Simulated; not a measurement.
**Structure relaxation of Ag2F3**

The calculation used DFT PBE, scalar-relativistic, plane waves, PAW. Cutoff 420 eV, Γ-centred k mesh, Gaussian smearing, no spin polarisation in the final step.

The start puts Ag2F3 on the tetradymite structure type (R-3m, No. 166), with Ag in place of Bi, F in place of Te, at a guessed volume.

```
Ag F
1.0
     1.68459    0.97260    7.80892
    -1.68459    0.97260    7.80892
     0.00000   -1.94519    7.80892
Ag F
2 3
Cartesian
  0.0000 0.0000 9.3707
  0.0000 0.0000 14.0561
  0.0000 0.0000 0.0000
  0.0000 0.0000 4.9079
  0.0000 0.0000 18.5188
```

Cell and atoms relax at zero pressure; the relaxation can't lower the symmetry of the start. After a coarse first stage the cell is made exact in the group found at 0.06 Å.

Formation energies are uncorrected and refer to the elements' standard structures at the same level (F₂ as a molecule).

Describe the relaxed structure.

It keeps R-3m (No. 166), but not the shape of the type it started on. Conventional cell: a = 3.697 Å, c = 21.212 Å. Ag is coordinated by 3 F at 2.25 Å and 3 F at 2.51 Å; around F on Wyckoff site a (1 atom of the primitive cell) lie 6 Ag at 2.51 Å and 6 F at 2.96 Å; F on Wyckoff site c (2 atoms of the primitive cell) is coordinated by 3 Ag at 2.25 Å.

```
Ag F
1.0
     1.84858    1.06728    7.07051
    -1.84858    1.06728    7.07051
     0.00000   -2.13456    7.07051
Ag F
2 3
Direct
  0.39582 0.39582 0.39582
  0.60418 0.60418 0.60418
  0.00000 0.00000 0.00000
  0.23696 0.23696 0.23696
  0.76304 0.76304 0.76304
```

What are its volume, energy, density and gap?

The volume per atom is 16.7 Å³ and the density is 5.4 g/cm³. The energy over the elements is -1.00 eV/atom and the gap on the 12×12×12 mesh is 0 eV (a metal).

The final run used a 12×12×12 mesh on its 5-atom cell and 0.10 eV smearing. For metals, differences of a few meV/atom aren't resolved. No dispersion correction is applied, so the spacing between layers, chains or molecules is poorly fixed, and with it the volume and density. A structure relaxed within its symmetry needn't be a true minimum. The steps took roughly 4 core-minutes in all.